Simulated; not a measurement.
All numbers below come from DFT PBE, scalar-relativistic, plane waves, PAW, and for the lanthanide a 4f-in-core norm-conserving potential. Settings: cutoff 770 eV, Γ-centred meshes spaced at most about 0.3 Å⁻¹, and about 0.25 Å⁻¹ or finer for metals (2π included), Gaussian smearing. No spin polarisation in the final relaxations.

These are static total energies at zero pressure. All come from trial cells, and lower structures may exist.

Question: These unrelaxed guesses for ErB are each relaxed within their symmetry. Order them by the energy at which they end, lowest first.
1.

```xyz
2
Lattice="0.0000 2.4234 2.4234 2.4234 0.0000 2.4234 2.4234 2.4234 0.0000" Properties=species:S:1:pos:R:3 pbc="T T T"
Er    0.0000    0.0000    0.0000
B     2.4234    2.4234    2.4234
```

2.

```xyz
2
Lattice="3.2534 0.0000 0.0000 0.0000 3.2534 0.0000 0.0000 0.0000 3.2534" Properties=species:S:1:pos:R:3 pbc="T T T"
Er    1.6267    1.6267    1.6267
B     0.0000    0.0000    0.0000
```

3.

```xyz
2
Lattice="3.1432 0.0000 0.0000 -1.5716 2.7221 0.0000 0.0000 0.0000 4.9746" Properties=species:S:1:pos:R:3 pbc="T T T"
Er    0.0000    0.0000    0.0000
B     0.0000    1.8147    2.4873
```

4.

```xyz
4
Lattice="3.6518 0.0000 0.0000 -1.8259 3.1626 0.0000 0.0000 0.0000 6.2689" Properties=species:S:1:pos:R:3 pbc="T T T"
Er    0.0000    0.0000    3.1345
Er    0.0000    0.0000    0.0000
B     1.8259    1.0542    1.5672
B     0.0000    2.1084    4.7017
```

Answer: 2 (ends in Pm-3m, caesium chloride type, 0 meV/atom), 1 (ends in Fm-3m, rock salt type, 83 meV/atom), 4 (ends in P6_3/mmc, 232 meV/atom), 3 (ends in P-6m2, tungsten carbide type, 285 meV/atom). Even the lowest end lies +0.21 eV/atom against the elements.

Cells relaxed within their symmetry can be saddle points. Some candidate types were left out of the draw beforehand, so a known form may be missing.

The lanthanide is trivalent by construction, without f bands, f moments or other valences. The reference runs of the other elements, and any phases without the lanthanide, used 420 eV, which shifts energies against them by under 10 meV/atom. The lanthanide's reference is the lowest of its hcp, dhcp and fcc cells.

Run times: 4 of the runs behind this (PBE cell relaxation; inputs of 2 to 4 atoms) took 35 s to 3.2 min of wall time each, on one thread of Arm Neoverse V2. Launch command: `dft run input.yaml --threads 1 --pin off --max-ram 2560MiB --backend cpu --events-out ev --progress --plain --runs-dir out`. The hosts were shared, so the times are rough. The program was a development build.
